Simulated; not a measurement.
Input

```yaml
crystal:
  lattice:
    - [-2.0269679495, 1.6684356281, 1.4910840696]
    - [1.6684356281, -2.0269679495, 1.4910840696]
    - [3.7853735142, 3.7853735142, -2.1477366729]
  atoms:
    - { symbol: Li, position: [0.9578182042, 0.0421817958, 1.0] }
    - { symbol: Li, position: [0.7921817958, 0.2078182042, 0.5] }
hamiltonian:
  xc: pbe
  pseudopotentials:
    kind: paw
    paw:
      Li: "pseudopotentials/Li.paw"
basis:
  ecutwfc: 420
  fft_grid_basis: typed
kpoints:
  mp_grid: { grid: [15, 15, 7], shift: [0, 0, 0] }
magnetization:
  spin_polarized: false
scf:
  occupations: { method: fermi_dirac, width: 0.1 }
  lower_state_search: "off"
output:
  stress: true
  write_density: true
  write_potential: true
  elf: true
  volumetric_format: npy
```

Output

```
Engine: dft, x86_64-unknown-linux-gnu
Pseudopotentials: kind: paw
Pseudopotential: Li, paw, valence charge 3, recommended cutoff 420 eV (normal) 
Functional definition: PBE
  parameter kappa = 0.804
  parameter beta = 0.06672455060314922
  exchange = pbe_x(kappa = kappa, mu = beta*pi^2/3)
  correlation = pbe_c(beta = beta)
Crystal: 2 atoms, lattice volume = 38.870 Å³
Basis set: ecut = 420 eV, 741 PW (Γ)
Bands: 7, of which v1, the nominal top of the filled ones, is band 3 counted from 1 (2 counted from 0)
Symmetry: 4 space group operations
Space group: C2/c (ITA 15), of the structure as read, at distance tolerance 3.4e-5 Å
k-points: 424 of 1575
Non-local potential: Li, projectors of the file, l = 0: 3, l = 1: 2, l = 2: 1
PAW form: soft (Blöchl's): semilocal exchange-correlation on the pseudo side does not see the compensation charge
PAW one-centre angular grid: Li, 110 points (default); XC on 64 Gauss nodes
Initial density: superposition of atomic densities (neutral atoms: chi_scale 0, normalization atom), corrected by the library's trained network
Initial wavefunctions: pseudopotential atomic-orbital guess
Functional: x = pbe(κ = 0.804, μ = 0.2195149727645171), c = pbe(β = 0.06672455060314922)
SCF iter   1: F=—  HF=-409.388071 eV  |F-HF|=—  |Δ(HF+E_count)|=         —  Δρ=2.19e-4  dr2=2.17e-5  ethr=1.77e-3  ⟨swp⟩=4.0  Hψ=20381  notcnv=0
SCF iter   2: F=—  HF=-409.388034 eV  |F-HF|=—  |Δ(HF+E_count)|=   3.69e-5  Δρ=1.50e-4  dr2=1.06e-5  ethr=3.61e-7  ⟨swp⟩=2.3  Hψ=7323  notcnv=0
SCF iter   3: F=—  HF=-409.388037 eV  |F-HF|=—  |Δ(HF+E_count)|=   2.85e-6  Δρ=1.88e-5  dr2=1.28e-7  ethr=1.77e-7  ⟨swp⟩=1.3  Hψ=3204  notcnv=0
iter 4 did not close the SCF: its close was put off for the readings that it lacked (scf_convergence_deferred on its scf_iter line)
SCF iter   4: F=-409.388037 eV  HF=-409.388037 eV  |F-HF|=2.12e-8  |Δ(HF+E_count)|=   6.08e-8  Δρ=5.18e-6  dr2=4.60e-9  ethr=2.13e-9  ⟨swp⟩=1.7  Hψ=3531  notcnv=0
iter 5 did not close the SCF: its close was put off for the readings that it lacked (scf_convergence_deferred on its scf_iter line)
SCF iter   5: F=-409.388037 eV  HF=-409.388037 eV  |F-HF|=2.35e-11  |Δ(HF+E_count)|=   2.01e-8  Δρ=3.02e-7  dr2=1.43e-11  ethr=7.66e-11  ⟨swp⟩=2.0  Hψ=4283  notcnv=0
SCF iter   6: F=-409.388037 eV  HF=-409.388037 eV  |F-HF|=5.68e-14  |Δ(HF+E_count)|=  2.06e-11  Δρ=2.95e-8  dr2=1.62e-13  ethr=1.00e-12  ⟨swp⟩=2.9  Hψ=9941  notcnv=0
SCF 1 converged in 6 iterations: F = -409.388037 eV  dr2 = 1.62e-13
SCF converged after 6 iterations
Free energy (F): -409.388037 eV
Harris-Foulkes:  -409.388037 eV  (|F-HF|=5.68e-14)
Internal energy: -409.355229 eV  (E = F + TS)
E sigma→0 (E₀):  -409.371633 eV
Entropy (-TS):   -0.032808 eV (-16.404 meV/atom)
Fermi energy:    1.145318 eV
--- Per-component energies (eV) ---
  E_band       = -181.540721
  E_kinetic    = 42.719427
  E_local      = -261.767667  (includes V_loc(G=0)·N_el)
  E_nonlocal   = -66.451444
  E_hartree    = 77.664538
  E_xc         = -20.271101
  E_vxc        = -26.099159  (∫ρ·V_xc dr)
  E_paw        = -42.034160  (= ΣΔE_a)
  E_vpaw       = -25.270970  (= ΣTr[D̂ρ^β])
  E_aug_tail   = 0.000015  (compensation charges beyond the density's cutoff)
  E_ewald      = -139.214837
  E_smearing   = -0.032808  (= −TS)
  E_closure    = -0.000000  (closes the sum)
  Σ components = -409.388037   (vs F -409.388037, Δ=0.00e0)
--- Stress (GPa, compression-positive) ---
        0.650934       0.092918       0.010224
        0.092918       0.650934       0.010224
        0.010224       0.010224       0.537500
  P = ⅓ Tr σ = 0.6131 GPa (6.131 kbar)
--- Band table (eV; the first three rows and the last of 424) ---
  k-point 0: bands = ["-45.2842", "-45.2626", "-2.4682", "1.1452", "4.2328", "13.9201", "13.9716"]
  k-point 1: bands = ["-45.2831", "-45.2637", "-2.3751", "0.6690", "4.9356", "14.0130", "14.0638"]
  k-point 2: bands = ["-45.2801", "-45.2667", "-2.0957", "-0.1859", "6.4655", "12.8046", "14.2789"]
  k-point 423: bands = ["-45.2604", "-45.2588", "1.5525", "1.9550", "4.8259", "5.1141", "10.8485"]
```

Launched by

```sh
dft run input.yaml --threads 1 --pin off --max-ram 3584MiB --backend cpu --events-out ev --progress --plain --runs-dir out
```

On 1 thread of Intel(R) Xeon(R) Platinum 8259CL CPU @ 2.50GHz (Skylake/Cascade Lake) (shared host) this took about 12 s of wall time and 12 s of CPU time.
